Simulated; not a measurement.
Input

```yaml
crystal:
  lattice:
    - [6.7067694446, 0.0, 0.0]
    - [0.0, 6.7067694446, 0.0]
    - [0.0, 0.0, 6.7067694446]
  atoms:
    - { symbol: Na, position: [0.0, 0.0, 0.0] }
    - { symbol: Na, position: [0.5, 0.5, 0.5] }
    - { symbol: Na, position: [0.25, 0.0, 0.5] }
    - { symbol: Na, position: [0.75, 0.0, 0.5] }
    - { symbol: Na, position: [0.5, 0.25, 0.0] }
    - { symbol: Na, position: [0.5, 0.75, 0.0] }
    - { symbol: Na, position: [0.0, 0.5, 0.25] }
    - { symbol: Na, position: [0.0, 0.5, 0.75] }
hamiltonian:
  xc: blyp
  pseudopotentials:
    kind: paw
    paw:
      Na: "pseudopotentials/Na.paw"
basis:
  ecutwfc: 420
  fft_grid_basis: typed
kpoints:
  mp_grid: { grid: [5, 5, 5], shift: [0, 0, 0] }
magnetization:
  spin_polarized: false
scf:
  occupations: { method: fermi_dirac, width: 0.1 }
```

Terminal output

```
Engine: dft, aarch64-unknown-linux-gnu
Pseudopotentials: kind: paw
Pseudopotential: Na, paw, valence charge 9, recommended cutoff 420 eV (normal) 
Functional definition: BLYP
  parameter beta = 0.0042
  parameter a = 0.04918
  parameter b = 0.132
  parameter c = 0.2533
  parameter d = 0.349
  exchange = b88_x(beta = beta)
  correlation = lyp_c(a = a, b = b, c = c, d = d)
Crystal: 8 atoms, lattice volume = 301.676 Å³
Basis set: ecut = 420 eV, 5887 PW (Γ), exchange–correlation on 90×90×90 points (8 copies of the dense FFT grid, shifted against one another)
Bands: 44, of which v1, the nominal top of the filled ones, is band 36 counted from 1 (35 counted from 0)
Symmetry: 48 space group operations
Space group: Pm-3n (ITA 223), of the structure as read, at distance tolerance 6.7e-5 Å
k-points: 10 of 125
Non-local potential: Na, projectors of the file, l = 0: 3, l = 1: 2, l = 2: 1
PAW form: soft (Blöchl's): semilocal exchange-correlation on the pseudo side does not see the compensation charge
PAW frozen core: Na, regenerated for the run's functional, and the local potential with it (the file was generated under x = pbe(κ = 0.804, μ = 0.2195149727645171), c = pbe(β = 0.06672455060314922))
PAW one-centre angular grid: Na, 110 points (default); XC on 96 Gauss nodes
Initial density: superposition of atomic densities (neutral atoms: chi_scale 0, normalization atom), corrected by the library's trained network
Initial wavefunctions: pseudopotential atomic-orbital guess
Functional: x = b88, c = lyp
SCF iter   1: F=—  HF=-11914.849339 eV  |F-HF|=—  |Δ(HF+E_count)|=         —  Δρ=1.05e-3  dr2=4.03e-3  ethr=1.77e-3  ⟨swp⟩=10.3  Hψ=1931  notcnv=0
SCF iter   2: F=—  HF=-11914.849951 eV  |F-HF|=—  |Δ(HF+E_count)|=   6.11e-4  Δρ=7.85e-4  dr2=2.41e-3  ethr=5.60e-6  ⟨swp⟩=2.0  Hψ=879  notcnv=0
SCF iter   3: F=—  HF=-11914.852994 eV  |F-HF|=—  |Δ(HF+E_count)|=   3.04e-3  Δρ=3.88e-4  dr2=5.23e-4  ethr=3.35e-6  ⟨swp⟩=3.0  Hψ=753  notcnv=0
SCF iter   4: F=—  HF=-11914.853157 eV  |F-HF|=—  |Δ(HF+E_count)|=   1.62e-4  Δρ=2.08e-4  dr2=1.32e-4  ethr=7.27e-7  ⟨swp⟩=2.8  Hψ=825  notcnv=0
SCF iter   5: F=—  HF=-11914.853324 eV  |F-HF|=—  |Δ(HF+E_count)|=   1.67e-4  Δρ=1.44e-4  dr2=2.89e-5  ethr=1.83e-7  ⟨swp⟩=2.0  Hψ=820  notcnv=0
SCF iter   6: F=—  HF=-11914.853277 eV  |F-HF|=—  |Δ(HF+E_count)|=   4.76e-5  Δρ=2.74e-5  dr2=2.79e-6  ethr=4.01e-8  ⟨swp⟩=2.0  Hψ=805  notcnv=0
SCF iter   7: F=-11914.853279 eV  HF=-11914.853279 eV  |F-HF|=1.43e-7  |Δ(HF+E_count)|=   2.78e-6  Δρ=4.34e-6  dr2=8.53e-8  ethr=1.39e-10  ⟨swp⟩=2.0  Hψ=1481  notcnv=0
SCF 1 converged in 7 iterations: F = -11914.853279 eV  dr2 = 8.53e-8
SCF converged after 7 iterations
Free energy (F): -11914.853279 eV
Harris-Foulkes:  -11914.853279 eV  (|F-HF|=1.43e-7)
Internal energy: -11914.727517 eV  (E = F + TS)
E sigma→0 (E₀):  -11914.790398 eV
Entropy (-TS):   -0.125762 eV (-15.720 meV/atom)
Fermi energy:    2.141110 eV
--- Per-component energies (eV) ---
  E_band       = -1929.313811
  E_kinetic    = 959.751902
  E_local      = -11585.794457  (includes V_loc(G=0)·N_el)
  E_nonlocal   = 906.618404
  E_hartree    = 4249.434123
  E_xc         = -301.853153
  E_vxc        = -388.485108  (∫ρ·V_xc dr)
  E_paw        = -2133.626600  (= ΣΔE_a)
  E_vpaw       = -320.282562  (= ΣTr[D̂ρ^β])
  E_aug_tail   = -0.000157  (compensation charges beyond the density's cutoff)
  E_ewald      = -4009.277606
  E_core_change = 0.020026  (= ΣΔE_core)
  E_smearing   = -0.125762  (= −TS)
  E_closure    = -0.000000  (closes the sum)
  Σ components = -11914.853279   (vs F -11914.853279, Δ=0.00e0)
```

Command:

```sh
dft run input.yaml --threads 4 --pin off --max-ram 8192MiB --backend cpu --events-out ev --progress --plain --runs-dir out
```

On 4 threads of Arm Neoverse V1 (shared host) this took about 1.7 s of wall time and 6.2 s of CPU time, with 0.59 GiB at the peak.
